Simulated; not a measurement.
Energy, volume and coordination in Tl2F

Method: DFT PBE, scalar-relativistic, plane waves, PAW. All cells share a 420 eV cutoff and Γ-centred k meshes spaced at most about 0.3 Å⁻¹ (about 0.25 or finer for metals, 2π included). No spin polarisation.

Temperature and zero-point effects are left out. Rows are sorted by volume; energies count from the lowest form computed. Coordination counts F atoms around Tl (those within 1.25 times the shortest such distance or 1.15 times the sum of covalent radii, 1.27 where that leaves under three; the shortest distance is added where it exceeds 1.18 times the sum of covalent radii). The table shows 5 of 8 forms computed.

```csv
row,form,source,atoms,coordination,V (Å³/atom),gap on mesh (eV),ΔE (meV/atom)
1,P4/mmm,invented,3,Tl 4 from 2.9 Å,25.9,0,0
2,P6/mmm,invented,3,Tl 3 from 3.0 Å,27.2,0,242
3,Fd-3m,invented,6,Tl 6 from 3.7 Å,30.0,0,?
4,"cuprite type, Pn-3m",invented,6,Tl 2 from 2.6 Å,34.4,0,98
5,P4/mmm,invented,6,Tl 2 from 2.6 Å,44.1,0,168
```

The cell of row 3:

Space group Fd-3m:1 (No. 227). a = 8.960 Å, b = 8.960 Å, c = 8.960 Å, α = 90.00°, β = 90.00°, γ = 90.00°
| atom | site | symmetry | x | y | z |
| --- | --- | --- | --- | --- | --- |
| Tl | 16c | .-3m | 0.1250 | 0.1250 | 0.1250 |
| F | 8b | -43m | 0.0000 | 0.0000 | 0.5000 |

Question: How far above the lowest form does the open row lie?

Answer: 0.47 eV/atom, which puts it above row 2, the highest in the table. Counting F atoms around Tl, row 3 has Tl 6 from 3.7 Å and the lowest form (row 1) has Tl 4 from 2.9 Å.

An observed structure of this formula, if there is one, may be missing.

No dispersion correction is applied, so the spacing and binding between layers, chains or molecules are poorly described (P4/mmm at 44.1 Å³/atom), and this can change margins and order among such cells. These runs have no spin–orbit coupling, which can matter for Tl. In P4/mmm at 25.9 Å³/atom, P6/mmm an odd number of electrons in the primitive cell allows no gap without spin; a larger cell or a magnetic state could open one. Cells relaxed within their symmetry can be saddle points. Some candidate types were left out of the draw beforehand, so a known form may be missing.
